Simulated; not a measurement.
# BAs (P1): convergence with wavefunction cutoff

Aim: find how far wavefunction cutoff must go before the results for BAs settle, at PBE. This setting moves, with any that are tied to it; all else stays.

Everything below comes from runs of the program. Logs are shortened: lines on timing, memory, paths and dates and some standing lists are left out, and cuts for length are marked.

**1. The cell of the first run**

The typed cell holds 2 atoms: a = 2.957 Å, b = 2.957 Å, c = 2.957 Å, α = 90.00°, β = 90.00°, γ = 90.00°.

The cell was built by a generator and needn't be a form met in nature.

The cell isn't the ideal one: atoms moved at random, drawn with an rms of 0.05 Å.

**2. With wavefunction cutoff 400 eV**

Input file input.yaml:

```yaml
crystal:
  lattice:
    - [2.95701033, 0.0, 0.0]
    - [0.0, 2.95701033, 0.0]
    - [0.0, 0.0, 2.95701033]
  atoms:
    - { symbol: B, position: [0.504888, 0.492165, 0.49861] }
    - { symbol: As, position: [0.011615, -0.002429, -0.000856] }
hamiltonian:
  xc: pbe
  pseudopotentials: { kind: nc, source: spms }
kpoints:
  mp_grid: { grid: [7, 7, 7] }
scf:
  occupations: { method: methfessel_paxton, width: 0.05 }
output:
  forces: true
  stress: true
  eigenvalues: true
basis:
  ecutwfc: "400 eV"
```

Potentials or basis: SPMS NC.

On the command line:

```console
dft run input.yaml --threads 2 --pin off --max-ram 5632MiB --backend cpu --events-out ev --progress --plain --runs-dir out
```

The log of the run:

```text
Warning: basis.ecutwfc = 400 eV is below the records' recommended 816.3415873796399 eV, and the density's cutoff is lower with it unless basis.ecutrho_ratio is high enough to keep the records' density cutoff: compare with a run at a higher cutoff
Warning: RAYON_NUM_THREADS=2 ignored (pool sized by the plan → 2); use --threads N
Engine: dft, aarch64-unknown-linux-gnu
Pseudopotentials: kind: nc
Pseudopotential: B, nc, valence charge 3, recommended cutoff 789.130201133652 eV (normal), B.nc.paw
Pseudopotential: As, nc, valence charge 15, recommended cutoff 816.3415873796399 eV (normal), As.nc.paw
Functional definition: PBE
  parameter kappa = 0.804
  parameter beta = 0.06672455060314922
  exchange = pbe_x(kappa = kappa, mu = beta*pi^2/3)
  correlation = pbe_c(beta = beta)
Crystal: 2 atoms, lattice volume = 25.856 Å³
Basis set: ecut = 400 eV, 461 PW (Γ), exchange–correlation on 40×40×40 points (8 copies of the dense FFT grid, shifted against one another)
Bands: 13, of which v1, the nominal top of the filled ones, is band 9 counted from 1 (8 counted from 0)
Symmetry: 1 space group operations
Space group: P1 (ITA 1), of the structure as read, at distance tolerance 3.0e-5 Å
k-points: 172 of 343 (time reversal used)
Non-local potential: B, projectors of the file, l = 0: 2, l = 1: 2
Non-local potential: As, projectors of the file, l = 0: 2, l = 1: 2, l = 2: 2
Initial density: superposition of atomic densities (chi_scale 0.1, normalization cell, long waves kept (reshape's long-wave potential 0.00 eV rms))
Initial wavefunctions: pseudopotential atomic-orbital guess
Functional: x = pbe(κ = 0.804, μ = 0.2195149727645171), c = pbe(β = 0.06672455060314922)
SCF iter   1: F=—  HF=-2713.319528 eV  |F-HF|=—  |Δ(HF+E_count)|=         —  Δρ=4.40e-1  dr2=1.41e1  ethr=3.10e-3  ⟨swp⟩=6.0  Hψ=12396  notcnv=0
preconditioner: auto → none  [insulator: Δε(μ)=0.074 eV  Ē_g=23.537 eV  σ=0.050 eV  W_gap=0.60  n_scr=6 (ndim 8)  ℏωp=31.0 eV  f_vac=0.000  D(μ)=2.87/eV (n_scr^D=32)  ε∞_Penn≈2.7]
SCF iter   2: F=—  HF=-2706.564603 eV  |F-HF|=—  |Δ(HF+E_count)|=    6.75e0  S|Δr|=    0.00e0  Δρ=1.97e-1  dr2=2.29e0  ethr=3.10e-3  ⟨swp⟩=3.0  Hψ=6331  notcnv=0  defer=33
SCF iter   3: F=—  HF=-2705.566142 eV  |F-HF|=—  |Δ(HF+E_count)|=   9.98e-1  S|Δr|=    0.00e0  Δρ=5.02e-2  dr2=5.31e-1  ethr=3.10e-3  ⟨swp⟩=2.9  Hψ=5165  notcnv=0  defer=33
SCF iter   4: F=—  HF=-2705.402893 eV  |F-HF|=—  |Δ(HF+E_count)|=   1.63e-1  S|Δr|=    0.00e0  Δρ=1.34e-2  dr2=7.85e-3  ethr=2.95e-3  ⟨swp⟩=2.2  Hψ=3837  notcnv=0  defer=33
SCF iter   5: F=—  HF=-2705.400491 eV  |F-HF|=—  |Δ(HF+E_count)|=   2.40e-3  S|Δr|=    0.00e0  Δρ=1.39e-3  dr2=2.89e-4  ethr=4.36e-5  ⟨swp⟩=2.0  Hψ=3131  notcnv=0  defer=33
SCF iter   6: F=—  HF=-2705.400444 eV  |F-HF|=—  |Δ(HF+E_count)|=   4.68e-5  S|Δr|=    0.00e0  Δρ=1.89e-4  dr2=1.32e-5  ethr=1.60e-6  ⟨swp⟩=1.9  Hψ=2558  notcnv=0  defer=33
SCF iter   7: F=—  HF=-2705.401486 eV  |F-HF|=—  |Δ(HF+E_count)|=   1.04e-3  S|Δr|=    0.00e0  Δρ=5.98e-5  dr2=8.44e-7  ethr=7.31e-8  ⟨swp⟩=2.1  Hψ=3553  notcnv=0  defer=33
SCF iter   8: F=-2705.401486 eV  HF=-2705.401486 eV  |F-HF|=6.64e-9  |Δ(HF+E_count)|=   2.49e-7  S|Δr|=    0.00e0  Δρ=1.67e-5  dr2=2.11e-8  ethr=5.56e-10  ⟨swp⟩=6.9  Hψ=10974  notcnv=0
SCF 1 converged in 8 iterations: F = -2705.401486 eV  dr2 = 2.11e-8
SCF converged after 8 iterations
Stability not checked: this state was not tested for a lower state beside it, because cold or Methfessel-Paxton smearing, or corrected tetrahedra, fill the levels in a way that the test cannot read (fill_not_monotonic; see scf.lower_state_search)
Free energy (F): -2705.401486 eV
Harris-Foulkes:  -2705.401486 eV  (|F-HF|=6.64e-9)
Internal energy: -2705.401433 eV  (E = F + TS)
E sigma→0 (E₀):  -2705.401473 eV
Entropy (-TS):   -0.000053 eV (-0.026 meV/atom)
Fermi energy:    13.576186 eV
--- Per-component energies (eV) ---
  E_band       = -180.160396
  E_kinetic    = 1555.825235
  E_local      = -1531.845543  (includes V_loc(G=0)·N_el)
  E_nonlocal   = -950.628146
  E_hartree    = 583.450550
  E_xc         = -569.953669
  E_vxc        = -420.415465  (∫ρ·V_xc dr)
  E_ewald      = -1792.249861
  E_smearing   = -0.000053  (= −TS)
  E_closure    = -0.000000  (closes the sum)
  Σ components = -2705.401486   (vs F -2705.401486, Δ=0.00e0)
--- Forces (eV/Å), atoms counted from 1 ---
  atom   1  B     -0.04978950    -0.04010524    -0.00397885
  atom   2  As     0.04993478     0.03975508     0.00389948
  max |Σ_I F_I| component: 3.50e-4 eV/Å
--- Stress (GPa, compression-positive) ---
        3.689049      -0.025294      -0.002440
       -0.025294       3.705079      -0.001907
       -0.002440      -0.001907       3.732901
  P = ⅓ Tr σ = 3.7090 GPa (37.090 kbar)
--- Band table (eV; the first three rows and the last of 172) ---
  k-point 0: bands = ["-23.6494", "-23.6494", "-23.6493", "-23.4953", "-23.4952", "-2.7122", "11.9884", "12.2261", "12.2282", "12.2295", "20.1987", "20.2150", "21.8471"]
  k-point 1: bands = ["-23.8542", "-23.8540", "-23.6816", "-23.5315", "-23.4278", "-2.4068", "9.2827", "12.5599", "12.5622", "13.6139", "20.5065", "20.9426", "21.1500"]
  k-point 2: bands = ["-23.9320", "-23.6601", "-23.5558", "-23.2571", "-23.2568", "-1.5266", "6.1814", "13.5468", "13.5494", "14.5645", "19.3338", "19.3520", "19.3713"]
  k-point 171: bands = ["-23.8877", "-23.8136", "-23.6190", "-23.4077", "-23.2987", "0.2576", "4.4088", "11.8751", "13.3920", "14.3001", "15.7473", "19.0481", "19.9112"]
```

Wall time 1.9 s (2 threads of Arm Neoverse V2, shared host); peak memory 0.27 GiB.

Results:

```
Free energy            : -2705.4015 eV
Pressure               : 3.7 GPa
Largest force          : 0.064 eV/Å
Band gap on the k mesh : none (metal or under the smearing width)
```

**3. With wavefunction cutoff 500 eV**

input.yaml, as its differences from that of step 2:

```diff
@@ -20,2 +20,2 @@
 basis:
-  ecutwfc: "400 eV"
+  ecutwfc: "500 eV"
```

Potentials or basis: SPMS NC.

On the command line:

```console
dft run input.yaml --threads 2 --pin off --max-ram 5632MiB --backend cpu --events-out ev --progress --plain --runs-dir out
```

Wall time 2.6 s (2 threads of Arm Neoverse V2, shared host); peak memory 0.3 GiB.

What came out:

- Free energy: -2754.7651 eV
- Pressure: -1.3 GPa
- Largest force: 0.042 eV/Å
- Band gap on the k mesh: none (metal or under the smearing width)

**4. With wavefunction cutoff 600 eV**

input.yaml, as its differences from that of step 3:

```diff
@@ -20,2 +20,2 @@
 basis:
-  ecutwfc: "500 eV"
+  ecutwfc: "600 eV"
```

On the command line:

```console
dft run input.yaml --threads 2 --pin off --max-ram 5632MiB --backend cpu --events-out ev --progress --plain --runs-dir out
```

Run time: 2.8 s. Hardware: 2 threads of Arm Neoverse V2, shared host; peak memory 0.31 GiB.

What came out:

```yaml
Free_energy: -2767.6936 eV
Pressure: -2.5 GPa
Largest_force: 0.050 eV/Å
Band_gap_on_the_k_mesh: none (metal or under the smearing width)
```

**5. With wavefunction cutoff 700 eV**

input.yaml, as its differences from that of step 4:

```diff
@@ -20,2 +20,2 @@
 basis:
-  ecutwfc: "600 eV"
+  ecutwfc: "700 eV"
```

On the command line:

```console
dft run input.yaml --threads 2 --pin off --max-ram 5632MiB --backend cpu --events-out ev --progress --plain --runs-dir out
```

Run time: 3.7 s. Hardware: 2 threads of Arm Neoverse V2, shared host; peak memory 0.34 GiB.

What came out:

| Property | Result |
| --- | --- |
| Free energy | -2769.6420 eV |
| Pressure | -2.9 GPa |
| Largest force | 0.052 eV/Å |
| Band gap on the k mesh | none (metal or under the smearing width) |

**6. With wavefunction cutoff 850 eV**

input.yaml, as its differences from that of step 5:

```diff
@@ -20,2 +20,2 @@
 basis:
-  ecutwfc: "700 eV"
+  ecutwfc: "850 eV"
```

Potentials or basis: SPMS NC.

On the command line:

```console
dft run input.yaml --threads 2 --pin off --max-ram 5632MiB --backend cpu --events-out ev --progress --plain --runs-dir out
```

It took 4.8 s on 2 threads of Arm Neoverse V2, shared host; peak memory 0.37 GiB.

Results (log left out):

```
Free energy            : -2769.7993 eV
Pressure               : -2.8 GPa
Largest force          : 0.051 eV/Å
Band gap on the k mesh : none (metal or under the smearing width)
```

**7. With wavefunction cutoff 1000 eV**

input.yaml, as its differences from that of step 6:

```diff
@@ -20,2 +20,2 @@
 basis:
-  ecutwfc: "850 eV"
+  ecutwfc: "1000 eV"
```

On the command line:

```console
dft run input.yaml --threads 2 --pin off --max-ram 5632MiB --backend cpu --events-out ev --progress --plain --runs-dir out
```

It took 5.7 s on 2 threads of Arm Neoverse V2, shared host; peak memory 0.41 GiB.

It converged, with:

```
Free energy            : -2769.8006 eV
Pressure               : -2.8 GPa
Largest force          : 0.051 eV/Å
Band gap on the k mesh : none (metal or under the smearing width)
```

**8. With wavefunction cutoff 1200 eV**

input.yaml, as its differences from that of step 7:

```diff
@@ -20,2 +20,2 @@
 basis:
-  ecutwfc: "1000 eV"
+  ecutwfc: "1200 eV"
```

On the command line:

```console
dft run input.yaml --threads 2 --pin off --max-ram 5632MiB --backend cpu --events-out ev --progress --plain --runs-dir out
```

Run time: 8.1 s. Hardware: 2 threads of Arm Neoverse V2, shared host; peak memory 0.46 GiB.

The run converged. Its results:

* Free energy: -2769.8009 eV
* Pressure: -2.8 GPa
* Largest force: 0.051 eV/Å
* Band gap on the k mesh: none (metal or under the smearing width)

**9. With wavefunction cutoff 1400 eV**

input.yaml, as its differences from that of step 8:

```diff
@@ -20,2 +20,2 @@
 basis:
-  ecutwfc: "1200 eV"
+  ecutwfc: "1400 eV"
```

Potentials or basis: SPMS NC.

On the command line:

```console
dft run input.yaml --threads 2 --pin off --max-ram 5632MiB --backend cpu --events-out ev --progress --plain --runs-dir out
```

Wall time 10 s (2 threads of Arm Neoverse V2, shared host); peak memory 0.52 GiB.

It converged, with:

```yaml
Free_energy: -2769.8010 eV
Pressure: -2.8 GPa
Largest_force: 0.051 eV/Å
Band_gap_on_the_k_mesh: none (metal or under the smearing width)
```

**10. With wavefunction cutoff 1700 eV**

input.yaml, as its differences from that of step 9:

```diff
@@ -20,2 +20,2 @@
 basis:
-  ecutwfc: "1400 eV"
+  ecutwfc: "1700 eV"
```

On the command line:

```console
dft run input.yaml --threads 2 --pin off --max-ram 5632MiB --backend cpu --events-out ev --progress --plain --runs-dir out
```

Wall time 12 s (2 threads of Arm Neoverse V2, shared host); peak memory 0.61 GiB.

It converged, with:

```yaml
Free_energy: -2769.8012 eV
Pressure: -2.8 GPa
Largest_force: 0.051 eV/Å
Band_gap_on_the_k_mesh: none (metal or under the smearing width)
```

**11. Summary**

```csv
wavefunction cutoff,"energy less the tightest run, at zero smearing (meV/atom)",pressure (GPa),largest force (eV/Å),SCF cycles,CPU time (s),peak memory (GiB)
400 eV,32199.80,3.71,0.064,8,3.6,0.27
500 eV,7518.09,-1.33,0.042,7,5.1,0.3
600 eV,1053.83,-2.48,0.050,7,5.4,0.31
700 eV,79.64,-2.85,0.052,6,7.2,0.34
850 eV,0.95,-2.83,0.051,6,9.4,0.37
1000 eV,0.34,-2.83,0.051,6,11,0.41
1200 eV,0.18,-2.83,0.051,6,16,0.46
1400 eV,0.12,-2.83,0.051,6,20,0.52
1700 eV,0.00,-2.83,0.051,6,24,0.61
```

Against the tightest run, the energy stays within 1 meV/atom from 850 eV on; the pressure stays within 0.1 GPa from 700 eV on; the largest force stays within 0.005 eV/Å from 600 eV on. The tightest run that finished is the yardstick and may itself not be fully converged.
